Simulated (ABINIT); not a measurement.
Crystal: MgTe2.

```
Mg Te
1.0
     4.68694    0.00000    0.00000
     0.00000    4.68694    0.00000
     0.00000    0.00000    4.17283
Mg Te
1 2
Cartesian
  2.3435 2.3435 2.0864
  0.0000 2.3435 0.0000
  2.3435 0.0000 0.0000
```

The cell was built by a generator and needn't be a form met in nature.

- Program: ABINIT 10.8.3 (patched build)
- Task: single point
- Functional: PBE
- Potentials or basis: JTH PAW PBE v2.0
- Cutoff: 517 eV
- k mesh: 6 × 6 × 7
- Occupations: fermi-dirac, width 0.05 eV
- Spin: no spin polarisation

On this cell: pressure -0.1 GPa; largest force under 0.003 eV/Å; band gap on the k mesh none (metal or under the smearing width).

The same run follows on a disturbed copy (atoms moved at random, drawn with an rms of 0.05 Å):

```
Mg Te
1.0
     4.68694    0.00000    0.00000
     0.00000    4.68694    0.00000
     0.00000    0.00000    4.17283
Mg Te
1 2
Direct
  0.49322 0.50065 0.49828
  0.00140 0.49758 0.01103
  0.50982 0.99132 0.99753
```

Question: What does the disturbed cell give?

Answer: The energy (extrapolated to zero smearing) moves by +1.0 meV/atom; pressure 0.0 GPa; largest force 0.178 eV/Å; band gap on the k mesh none (metal or under the smearing width).

Forces in eV/Å, atoms in the order of the input:
```
Mg  -0.025 -0.033  0.048
Te   0.110 -0.112  0.010
Te  -0.085  0.145 -0.058
```

Stress tensor (GPa, compression positive):
```
-0.08  0.03  0.05
 0.03 -0.14 -0.02
 0.05 -0.02  0.08
```

Timing: of two timed runs behind this (PBE single point; inputs of 3 atoms), the shorter took 36 s of wall time and the longer 1.8 min, on one thread of Arm Neoverse V2. Launch command: `abinit run.abi > log 2>&1`. The hosts were shared, so the times are rough.
